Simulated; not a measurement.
## Structure search for TeO4

The calculation used DFT PBE, scalar-relativistic, plane waves, PAW. All cells share a 420 eV cutoff and Γ-centred k meshes spaced at most about 0.3 Å⁻¹ (about 0.25 or finer for metals, 2π included). No spin polarisation.

Formation energies are uncorrected and refer to the elements' standard structures at the same level (O₂ as a molecule).

All energies are static (0 K, no zero-point motion). Only the structures computed here compete, so a lower one can exist. Weakly bound directions are ill-defined at this level, which has no dispersion term (P2/c at 20.8 Å³/atom, P2/c at 23.0 Å³/atom), and this can change margins and order among such cells. These runs have no spin–orbit coupling, which can matter for Te. Kohn–Sham gaps at this level usually fall short of measured ones. The missing spin–orbit coupling can work the other way here. The reference form of Te is held partly by dispersion forces, which this level lacks.

Invented guesses were relaxed alike, and ends that match in structure were merged. ΔE counts from the first row. Coordination counts O atoms around Te (those within 1.25 times the shortest such distance or 1.15 times the sum of covalent radii, 1.27 where that leaves under three). The ends were matched against large subsets of the Crystallography Open Database and the Materials Project, so a missing match doesn't prove that a structure is unreported.

```tsv
#	reached from	type and space group	atoms	Å³/atom	coordination	ΔE (meV/atom)	gap on mesh (eV)	in databases
1	a cell proposed by chemical analogy	C2/m (No. 12)	5	14.4	Te 6	0	0.00	no match
2	ZrCl4 type (P2/c)	P2/c (No. 13)	10	20.8	Te 6	111	1.08	no match
3	a cell proposed by chemical analogy	P2/c (No. 13)	10	23.0	Te 6	113	1.17	no match
```

The lowest: Space group C2/m (No. 12), monoclinic, a = 5.533 Å, b = 5.463 Å, c = 4.881 Å, β = 102.0°. Te has 4 O at 1.94 Å and 2 O at 2.10 Å; O on a site of symmetry m has 1 O at 1.38 Å and 1 Te at 2.10 Å; O on a site of symmetry -1 is surrounded by 2 Te at 1.94 Å. Its energy over the elements is −0.33 eV/atom. Whether it is stable depends on the other phases of the system, which aren't compared here. An observed structure of this formula, if there is one, may be missing.

```cif
data_structure
_symmetry_space_group_name_H-M 'P 1'
_symmetry_Int_Tables_number 1
_cell_length_a 3.8878
_cell_length_b 3.8878
_cell_length_c 4.8810
_cell_angle_alpha 98.489
_cell_angle_beta 98.489
_cell_angle_gamma 89.273
_cell_volume 72.17
loop_
_atom_site_label
_atom_site_type_symbol
_atom_site_fract_x
_atom_site_fract_y
_atom_site_fract_z
_atom_site_occupancy
Te1 Te 0.00000 0.00000 0.00000 1
O1 O 0.10174 0.10174 0.43868 1
O2 O 0.89826 0.89826 0.56132 1
O3 O 0.50000 0.00000 0.00000 1
O4 O 0.00000 0.50000 0.00000 1
```

The second: Space group P2/c (No. 13), monoclinic, a = 5.619 Å, b = 7.267 Å, c = 5.307 Å, β = 106.4°. Te is surrounded by 6 O at 1.92–1.99 Å and 2 Te at 3.03 Å; O on its first site is surrounded by 2 Te at 1.97–1.99 Å; O on its second site has 1 O at 1.62 Å and 1 Te at 1.92 Å. Counting O atoms around Te, the first and the second both have Te 6. The first holds O–O pairs (shortest 1.38 Å, as in superoxide); the second holds Te–Te chains (shortest 3.03 Å). Cells relaxed within their symmetry can be saddle points.

```
Te O
1.0
     5.61914    0.00000    0.00000
     0.00000    7.26712    0.00000
    -1.49408    0.00000    5.09243
Te O
2 8
Direct
  0.00000 0.10121 0.25000
  0.00000 0.89879 0.75000
  0.21358 0.06469 0.01182
  0.78641 0.06469 0.48818
  0.78641 0.93531 0.98818
  0.21358 0.93531 0.51182
  0.86953 0.34141 0.13525
  0.13047 0.34141 0.36475
  0.13047 0.65859 0.86475
  0.86953 0.65859 0.63525
```

Some types were kept out of the candidates beforehand, so the set may lack a known form.
